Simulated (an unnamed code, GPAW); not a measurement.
SrTe: PBE in single-zeta orbitals, run from Python

These are simulated results from GPAW 26.7.0, not measurements. The cell was built from a prototype and was relaxed with r2SCAN in plane waves (unnamed code). Not every such cell is a known phase. All runs are without spin polarisation.

It is cubic, F-43m (No. 216); conventional cell a = 7.450 Å, 51.68 Å³ an atom. Sr is surrounded by 4 Te at 3.23 Å; Te is surrounded by 4 Sr at 3.23 Å.

The basis is minimal: single zeta, one radial function for each shell that the log's basis lists. It describes the filled bands fairly and the empty ones poorly.

The script, run.py:

```python
import json
from ase import Atoms
from gpaw import GPAW, PW, FermiDirac

atoms = Atoms(['Sr', 'Te'],
              cell=[[0.0, 3.724832, 3.724832], [3.724832, 0.0, 3.724832], [3.724832, 3.724832, 0.0]],
              scaled_positions=[[-0.0, 0.0, 0.0], [0.25, 0.25, 0.25]],
              pbc=True)
calc = GPAW(mode='lcao', basis='sz(dzp)', h=0.2, xc='PBE', kpts={'size': (4, 4, 4), 'gamma': True},
            occupations=FermiDirac(0.02), maxiter=100, legacy_gpaw=True, txt='gpaw.txt')
atoms.calc = calc
res = {'energy': atoms.get_potential_energy(force_consistent=True)}
res['electrons'] = calc.get_number_of_electrons()
res['k'] = calc.get_ibz_k_points().tolist()
res['levels'] = [calc.get_eigenvalues(kpt=i).tolist() for i in range(len(res['k']))]
points = [[0.0, 0.0, 0.0], [-0.5, -0.5, 0.0], [-0.375, -0.375, 0.25], [-0.375, 0.0, 0.375], [0.0, 0.0, 0.5], [-0.5, -0.25, 0.25], [0.0, 0.5, 0.5]]
bands = calc.fixed_density(kpts=points, symmetry='off', txt='bands.txt')
res['points'] = [bands.get_eigenvalues(kpt=i).tolist() for i in range(len(points))]
json.dump(res, open('results.json', 'w'))
print('free energy (eV):', round(res['energy'], 5))
```

Command: `python run.py`.

The log gpaw.txt, trimmed of paths, versions and times, then the last line on the terminal. An iter line gives the energy in eV and the logarithms of the changes of orbitals (plane waves alone) and density (c: converged):

```
___ ___ ___ _ _ _
 |   |   |_  | | | |

 | | | | | . | | | |

 |__ |  _|___|_____|  26.7.0
 |___|_|

Input parameters:
  basis: sz(dzp)
  h: 0.2
  kpts: {gamma: True,
         size: (4, 4, 4)}
  maxiter: 100
  mode: lcao
  occupations: {fixmagmom: False,
                name: fermi-dirac,
                width: 0.02}
  xc: PBE

System changes: positions, numbers, cell, pbc, initial_charges, initial_magmoms

Initialize ...

species:
  Sr:
    name:    Strontium
    Z:       38.0
    valence: 10
    core:    28
    charge:  0.0  # [|e|]
    compensation charges:
      type: gauss
      rc: 0.40  # [Å]
      lmax: 2
    cutoffs:
      filter: 2.39  # [Å]
      core: 1.85  # [Å]
    projectors
    | kind |    occ | energy [eV] | rcut [Å] |

    |------|--------|-------------|----------|

    |   4s |  2.000 |     -40.883 |    1.291 |

    |   5s |  2.000 |      -3.525 |    1.291 |

    |   4p |  6.000 |     -22.826 |    1.291 |

    |    p |        |       4.386 |    1.291 |

    |    d |        |       0.000 |    1.254 |

    LCAO basis set for Sr:
      Name: sz(dzp)
      Number of radial functions: 5
      Number of spherical harmonics: 13
        l=0, rc=4.2969 Bohr: 4s-sz confined orbital
        l=0, rc=11.4688 Bohr: 5s-sz confined orbital
        l=1, rc=5.0781 Bohr: 4p-sz confined orbital
        l=1, rc=14.8281 Bohr: 5p-sz confined orbital
        l=2, rc=11.1875 Bohr: 4d-sz confined orbital
      Number of RI-basis functions 0

  Te:
    name:    Tellurium
    Z:       52.0
    valence: 6
    core:    46
    charge:  0.0  # [|e|]
    compensation charges:
      type: gauss
      rc: 0.36  # [Å]
      lmax: 2
    cutoffs:
      filter: 2.09  # [Å]
      core: 3.17  # [Å]
    projectors
    | kind |    occ | energy [eV] | rcut [Å] |

    |------|--------|-------------|----------|

    |   5s |  2.000 |     -15.089 |    1.180 |

    |   5p |  4.000 |      -5.955 |    1.196 |

    |    s |        |      12.123 |    1.180 |

    |    p |        |      21.256 |    1.196 |

    |    d |        |       0.000 |    1.238 |

    LCAO basis set for Te:
      Name: sz(dzp)
      Number of radial functions: 2
      Number of spherical harmonics: 4
        l=0, rc=6.2500 Bohr: 5s-sz confined orbital
        l=1, rc=8.0156 Bohr: 5p-sz confined orbital
      Number of RI-basis functions 0

Reference energy: -271287.453442  # eV

Spin-paired calculation

Convergence criteria:
 Maximum [total energy] change in last 3 cyles: 0.0005 eV / valence electron
 Maximum integral of absolute [dens]ity change: 0.0001 electrons / valence electron
 Maximum integral of absolute [eigenst]ate change: 4e-08 eV^2 / valence electron
 Maximum number of scf [iter]ations: 100
 (Square brackets indicate name in SCF output, whereas a 'c' in
 the SCF output indicates the quantity has converged.)

Symmetries present (total): 24

  ( 1  0  0)  ( 1  0  0)  ( 1  0 -1)  ( 1  0 -1)  ( 1 -1  0)  ( 1 -1  0)
  ( 0  1  0)  ( 0  0  1)  ( 0  1 -1)  ( 0  0 -1)  ( 0 -1  1)  ( 0 -1  0)
  ( 0  0  1)  ( 0  1  0)  ( 0  0 -1)  ( 0  1 -1)  ( 0 -1  0)  ( 0 -1  1)

  ( 0  1  0)  ( 0  1  0)  ( 0  1 -1)  ( 0  1 -1)  ( 0  0  1)  ( 0  0  1)
  ( 1  0  0)  ( 0  0  1)  ( 1  0 -1)  ( 0  0 -1)  ( 1  0  0)  ( 0  1  0)
  ( 0  0  1)  ( 1  0  0)  ( 0  0 -1)  ( 1  0 -1)  ( 0  1  0)  ( 1  0  0)

  ( 0  0 -1)  ( 0  0 -1)  ( 0 -1  1)  ( 0 -1  1)  ( 0 -1  0)  ( 0 -1  0)
  ( 1  0 -1)  ( 0  1 -1)  ( 1 -1  0)  ( 0 -1  0)  ( 1 -1  0)  ( 0 -1  1)
  ( 0  1 -1)  ( 1  0 -1)  ( 0 -1  0)  ( 1 -1  0)  ( 0 -1  1)  ( 1 -1  0)

  (-1  1  0)  (-1  1  0)  (-1  0  1)  (-1  0  1)  (-1  0  0)  (-1  0  0)
  (-1  0  1)  (-1  0  0)  (-1  1  0)  (-1  0  0)  (-1  1  0)  (-1  0  1)
  (-1  0  0)  (-1  0  1)  (-1  0  0)  (-1  1  0)  (-1  0  1)  (-1  1  0)

64 k-points: 4 x 4 x 4 Monkhorst-Pack grid + [1/8,1/8,1/8]
8 k-points in the irreducible part of the Brillouin zone
       k-points in crystal coordinates                weights
   0:     0.00000000    0.00000000    0.00000000          1/64
   1:     0.25000000    0.25000000    0.00000000          6/64
   2:     0.25000000    0.25000000    0.25000000          8/64
   3:     0.50000000    0.25000000   -0.25000000          6/64
   4:     0.50000000    0.25000000    0.25000000         12/64
   5:     0.50000000    0.50000000    0.00000000          3/64
   6:     0.50000000    0.50000000    0.25000000         24/64
   7:     0.50000000    0.50000000    0.50000000          4/64

Wave functions: LCAO
  Diagonalizer: Serial LAPACK
  Atomic Correction: dense with blas
  Data-type: complex

Occupation numbers: Fermi-Dirac:
  width: 0.0200  # eV

Eigensolver
   LCAO using direct dense diagonalizer

Densities:
  Coarse grid: 20*20*20 grid
  Fine grid: 40*40*40 grid
  Total Charge: 0.000000

Density mixing:
  Method: separate
  Backend: msr1
  Linear mixing parameter: 0.05
  old densities: 10
  Width of damping distribution: 1.1
  Damping of long wavelength oscillations: 20

Hamiltonian:
  XC and Coulomb potentials evaluated on a 40*40*40 grid
  Using the PBE Exchange-Correlation functional
  Interpolation: tri-quintic (5. degree polynomial)
  Poisson solver: FastPoissonSolver using
    Stencil: 12*3+1=37 point O(h^6) finite-difference Laplacian
    FFT axes: [np.int64(0), np.int64(1), np.int64(2)]
    FST axes: []

XC parameters: PBE with 2 nearest neighbor stencil

Total number of cores used: 1

Number of atoms: 2
Number of atomic orbitals: 17
Number of bands in calculation: 9
Number of valence electrons: 16
Bands to converge: occupied
Positions:
   0 Sr     0.000000    0.000000    0.000000    ( 0.0000,  0.0000,  0.0000)
   1 Te     1.862416    1.862416    1.862416    ( 0.0000,  0.0000,  0.0000)

Unit cell:
           periodic     x           y           z      points  spacing
  1. axis:    yes    0.000000    3.724832    3.724832    20     0.2151
  2. axis:    yes    3.724832    0.000000    3.724832    20     0.2151
  3. axis:    yes    3.724832    3.724832    0.000000    20     0.2151

  Lengths:   5.267708   5.267708   5.267708
  Angles:   60.000000  60.000000  60.000000

Effective grid spacing dv^(1/3) = 0.2346

iter:   1    -7.297296        c
iter:   2    -7.280674        c -1.17
iter:   3    -7.243851        c -1.20
iter:   4    -7.248856        c -1.80
iter:   5    -7.249366c       c -2.34
iter:   6    -7.249336c       c -3.32
iter:   7    -7.249333c       c -4.00c

Converged after 7 iterations.

Energy contributions relative to reference atoms: (reference = -271287.453442)

Kinetic:        +13.779891
Potential:      -12.314039
External:        +0.000000
XC:              -8.746408
Entropy (-ST):   -0.000000
Local:           +0.031223
SIC:             +0.000000
--------------------------
Free energy:     -7.249333
Extrapolated:    -7.249333

Showing only first 2 kpts
 Kpt  Band  Eigenvalues  Occupancy
  0     6      0.89987    2.00000
  0     7      0.89994    2.00000
  0     8      3.85930    0.00000

  1     6      0.94943    2.00000
  1     7      0.94953    2.00000
  1     8      4.94043    0.00000

Fermi level: 2.07764

Gap: 2.830 eV
Transition (v -> c):
  (s=0, k=5, n=7, [0.50, 0.50, 0.00]) -> (s=0, k=0, n=8, [0.00, 0.00, 0.00])
Direct/indirect transitions are different
Direct gap: 2.959 eV
Transition at: (s=0, k=0, n=7, [0.00, 0.00, 0.00])

free energy (eV): -7.24933
```

The gap in the log is over the mesh alone; results.json adds the listed points. PBE in single-zeta orbitals gives a gap of 2.83 eV. On the same cell, plane-wave PBE (unnamed code, 6×6×6 k points and the special points) gives a gap of 2.77 eV and r2SCAN a gap of 3.23 eV; on shared hosts these took about 7.4 and 17 core-seconds on the 2-atom cell. Spin-orbit coupling, left out in all these runs, can cut or reorder the gap by tenths of an eV, up to about 1 eV with Pb or Bi.

Spin-orbit coupling is left out, which matters wherever the heavy atoms make up the band edges.
